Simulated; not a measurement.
## Deforming CuO

```xyz
2
Lattice="2.6368 0.0000 0.0000 0.0000 2.6368 0.0000 0.0000 0.0000 2.6368" Properties=species:S:1:pos:R:3 pbc="T T T"
Cu    0.0000    0.0000    0.0000
O     1.3184    1.3184    1.3184
```

Atom numbers follow the list: Cu1, O2.

Conventional cell: a = 2.637 Å, b = 2.637 Å, c = 2.637 Å, α = 90.00°, β = 90.00°, γ = 90.00°. Cu (atom 1) is surrounded by 8 O at 2.28 Å. O (atom 2) has 8 Cu at 2.28 Å as nearest neighbours.

The cell was built from the CsCl type and relaxed in the same program, and has space group Pm-3m; it needn't be a known or the stable phase.

Method: DFT, PBE, all-electron PAW with datasets made for the crystal, scalar-relativistic.

Numerical set-up: a Γ-centred 12×12×12 k mesh, Fermi–Dirac smearing of 0.08 eV, cutoff 360 eV (chosen by the program for this cell), no spin polarisation.

The unchanged cell is at -0.02 GPa.

In a metal, stresses and small energies carry noise from the k mesh.

x, y and z are the Cartesian axes of the cell as listed; fractional coordinates follow a strain, and an engineering shear is twice the off-diagonal strain component.

(1) With this change (xy engineering shear strain of -3 %), what becomes of the energy and stress?

(2) With this change (z strained by -3 % at fixed volume), what becomes of the energy and stress?

(3) With this change (atom 1 (Cu) moved by (0.2000, 0.0000, 0.0000) Å), what becomes of the energy and stress and forces?

Answers

(1) Energy change -2 meV/atom; stress change (xx, yy, zz, yz, xz, xy) 0.11, 0.11, -0.04, 0.00, 0.00, -2.44 GPa, compression positive.

(2) Energy change +10 meV/atom; stress change (xx, yy, zz, yz, xz, xy) -3.65, -3.65, 8.16, 0.00, 0.00, 0.00 GPa, compression positive.

(3) Energy change +3 meV/atom; stress change (xx, yy, zz, yz, xz, xy) 2.79, 2.44, 2.44, 0.00, 0.00, 0.00 GPa, compression positive; change of the force on Cu1 (0.016, 0.000, 0.000) eV/Å.

Cost: 4 timed runs behind this (inputs of 2 atoms) took 12 to 23 s of wall time each, on one thread of Arm Neoverse V2. Launch command: `dft run input.yaml --threads 1 --pin off --max-ram 2048MiB --backend cpu --events-out ev --progress --plain --runs-dir out`. The hosts were shared, and the program was a development build.
